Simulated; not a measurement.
6 guesses for Ge2SbO and where they end

These are results of DFT PBE, scalar-relativistic, plane waves, PAW, not measurements. Settings: cutoff 420 eV, Γ-centred meshes spaced at most about 0.3 Å⁻¹, and about 0.25 Å⁻¹ or finer for metals (2π included), Gaussian smearing. No spin polarisation in the final relaxations.

Each guess was relaxed in cell and atoms at zero pressure, within the symmetry of its start. All energies are static (0 K, no zero-point motion). Coordination counts Ge or Sb atoms around O (for each partner element, those within 1.25 times its shortest distance or 1.15 times the sum of covalent radii, where it is the nearest in units of that sum or under 1.3; the shortest distance is added where it is long for a bond).

```
guess     made from  start group  V start (Å³/atom)  end group  V end (Å³/atom)  coordination at the end  gap on mesh (eV)  E over the lowest end (meV/atom)
    1   TlCdS2 type        P-3m1               15.7      P-3m1             18.5           O 6 from 2.4 Å                 0                               122
    2   random cell       P6/mmm               20.5     P6/mmm             20.6                      O 2                 0                                 0
    3   CrCuO2 type     P6_3/mmc               19.9   P6_3/mmc             19.0           O 6 from 2.3 Å                 0                               193
    4  Al2NiPt type       P4/mmm               18.2          ?                ?                        ?                 ?                                 ?
    5   random cell         Cmmm               20.6       Cmmm             23.6                      O 2                 0                               445
    6  EuTe2Pb type       P4/mmm               21.0     P4/mmm             20.0           O 6 from 2.7 Å                 0                               396
```

Guess 4 as it starts:

```
Ge Sb O
1.0
     3.31808    0.00000    0.00000
     0.00000    3.31808    0.00000
     0.00000    0.00000    6.61984
Ge Sb O
2 1 1
Direct
  0.50000 0.50000 0.23016
  0.50000 0.50000 0.76984
  0.00000 0.00000 0.50000
  0.00000 0.00000 0.00000
```

Task: Fill in the missing row: what does this guess relax into, and where does it rank?

Result: It ends in space group P4/mmm (No. 123), with a = 3.099 Å, c = 7.584 Å, 18.2 Å³/atom and no gap. It lies 289 meV/atom over the lowest end, above guess 3 and below guess 6. Counting Ge or Sb atoms around O, this end has O 8 from 2.6 Å and the lowest (guess 2) has O 2. This end holds Ge–Ge pairs (shortest 2.63 Å); in the lowest (guess 2) the shortest Ge–Ge distance is 3.10 Å.

```
Ge Sb O
1.0
     3.09931    0.00000    0.00000
     0.00000    3.09931    0.00000
     0.00000    0.00000    7.58396
Ge Sb O
2 1 1
Direct
  0.50000 0.50000 0.17318
  0.50000 0.50000 0.82682
  0.00000 0.00000 0.50000
  0.00000 0.00000 0.00000
```

Energies over the elements count from the elements' standard structures at the same level (O₂ as a molecule), with no fitted energy shifts.

Task: Is the lowest end bound against the elements?

Result: Yes: its formation energy is −0.20 eV/atom. A negative formation energy is needed for stability but isn't enough: competing phases decide.

Weakly bound directions are ill-defined at this level, which has no dispersion term (P-3m1, P4/mmm at 18.2 Å³/atom), and this can change margins and order among such cells. Spin–orbit coupling, which can matter for Sb, is left out. In P6/mmm, P-3m1, P4/mmm at 18.2 Å³/atom, P4/mmm at 20.0 Å³/atom, Cmmm an odd number of electrons in the primitive cell allows no gap without spin; a larger cell or a magnetic state could open one. Cells relaxed within their symmetry can be saddle points. A lower structure may well exist outside this small set. Some structure types and database cells were kept out of the candidates from the start, so a known form may be missing.

Timing: 6 of the runs behind this (PBE cell relaxation; inputs of 4 to 8 atoms) took 2.5 to 4.8 min of wall time each (median 2.8 min), on one thread of Intel Xeon Platinum 8259CL (Skylake/Cascade Lake). Launch command: `dft run input.yaml --threads 1 --pin off --max-ram 2560MiB --backend cpu --events-out ev --progress --plain --runs-dir out`. The hosts were shared with other jobs. The program was a development build.
